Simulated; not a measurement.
# Which arrangement of a defect in orthorhombic Pca2_1 HfO2 is lowest?

Calculated with an electronic-structure code (density functional theory, PAW, plane waves); no spin–orbit coupling unless a column names it. Supercell Hf30GeO64, charge 0, a = 10.457 Å, b = 10.035 Å, c = 10.083 Å, α = 90.00°, β = 90.00°, γ = 90.00°, the single k point (¼, ¼, ¼) without its symmetry partners. All starts hold the same atoms, so total energies compare directly. Each was relaxed with PBEsol in a fixed cell; other functionals are single points on PBEsol atoms.

Starts (places in fractions of the cell):
- start 1: Ge started on a Hf site and a Hf vacancy, 3.50 Å apart on the ideal sites at (0.516, 0.634, 0.624; 0.266, 0.866, 0.624)
- start 2: Ge started on a Hf site and a Hf vacancy, 3.39 Å apart on the ideal sites at (0.516, 0.634, 0.624; 0.734, 0.634, 0.374)
- start 3: Ge started on a Hf site and a Hf vacancy, 8.83 Å apart on the ideal sites at (0.516, 0.634, 0.624; 0.016, 0.134, 0.124)
- start 4: Ge started on a Hf site and a Hf vacancy, 3.45 Å apart on the ideal sites at (0.516, 0.634, 0.624; 0.484, 0.866, 0.374)

Task: Which start is likely to end lowest, and by about how much?

Result: PBEsol: start 3, by 0.12 eV over the next; r²SCAN: start 3, by 0.14 eV over the next.

```
  start  PBEsol energy above the lowest (eV)  r²SCAN energy above the lowest (eV)  moment (μB; PBEsol, r²SCAN)    nearest atoms at the end (Å)
start 1                                 0.18                                 0.14                     4.0; 4.0  O 1.85, O 1.91, O 1.92, O 1.94
start 2                                 0.12                                 0.15      4.0; 2.0 (absolute 4.5)  O 1.85, O 1.88, O 1.90, O 1.92
start 3                                 0.00                                 0.00                     4.0; 4.0  O 1.86, O 1.90, O 1.94, O 1.95
start 4                                 0.34                                 0.27                     4.0; 4.0  O 1.83, O 1.89, O 1.89, O 1.92
```

The functionals agree on the lowest. By r²SCAN the Boltzmann weight of the second against the lowest is about 0.2 at 1000 K, before site counts and vibrations. By r²SCAN, against the pair started farthest apart (start 3), the nearest (start 2) lies 0.15 eV higher; the far pair isn't yet free of its partner and images.

Nearest atoms count from the first placed atom, else from the first vacant site. Each end is a point of small forces, not tested as a minimum, and a lower structure may exist that no start reached.

Wall time of the runs with 95 atoms in the input: r2SCAN single point (4 runs), 10 to 18 s each; PBEsol relaxation (4 runs), 17 to 35 s each. They ran on one NVIDIA GB200 or GB300 GPU, with 8 threads of Arm Neoverse V2. Launch command of the longest: `dft run in.yaml --threads 8 --pin off --max-ram 118750MiB --runs-dir r --events-out ev --progress --plain --backend cuda --devices 0,`. Each time covers all that its run computed. The hosts were shared, and the program was a development build.
